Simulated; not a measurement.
The guess for ScGa₂As₃ was proposed by analogy with related compounds (P-3m1, No. 164). Its size is a guess.

```xyz
6
Lattice="3.8500 0.0000 0.0000 -1.9250 3.3342 0.0000 0.0000 0.0000 9.4300" Properties=species:S:1:pos:R:3 pbc="T T T"
Sc    0.0000    0.0000    0.0000
Ga    1.9250    1.1114    6.2870
Ga    0.0000    2.2228    3.1430
As    0.0000    2.2228    7.8580
As    1.9250    1.1114    1.5720
As    0.0000    0.0000    4.7150
```

Computed with DFT PBE, scalar-relativistic, plane waves, PAW. Cutoff 420 eV, Gaussian smearing, Γ-centred meshes. Cell and atoms relax first on a coarse mesh, the cell is then made exact in the group found at 0.06 to 0.08 Å, and last on a converged mesh; the steps can't lower the symmetry of their start. No spin polarisation.

A guess keeps its type if space group and coordination stay and the shape of the cell changes little (axis ratios within about 15 %, angles within 6°); the volume may change.

Question: Does this structure survive the relaxation?

Answer: It keeps its type. The symmetry stays P-3m1 (No. 164). The volume per atom stays near 20.1 Å³. The shortest distance goes from 2.72 Å (Ga–As and Sc–As) to 2.68 Å (Ga–As). The ratio c/a of the conventional cell changes by a factor of 1.00. Counting neighbours within 15 % of an atom's shortest distance, the start has As 6, Ga 6, Sc 6 and the end As 6, Ga 6, Sc 6.

The last run used a 12×12×4 mesh (in the run's order of axes) for its 6-atom cell and Gaussian smearing of 0.10 eV. A structure relaxed within its symmetry needn't be a true minimum. Another cell of the same search, in Cmc2_1, lies 105 meV/atom lower, so this cell isn't the stable form at this level.

Wall-clock times, where recorded: PBE single point (6 atoms), 14 s; PBE cell relaxation (3 runs, 6 to 12 atoms), 18 s to 6.1 min each. They ran on one thread of Intel Xeon Platinum 8488C (Sapphire Rapids). Launch command: `dft run input.yaml --threads 1 --pin off --max-ram 2560MiB --backend cpu --events-out ev --progress --plain --runs-dir out`. Each time covers all that its run computed. The hosts were shared with other jobs. The program was a development build.
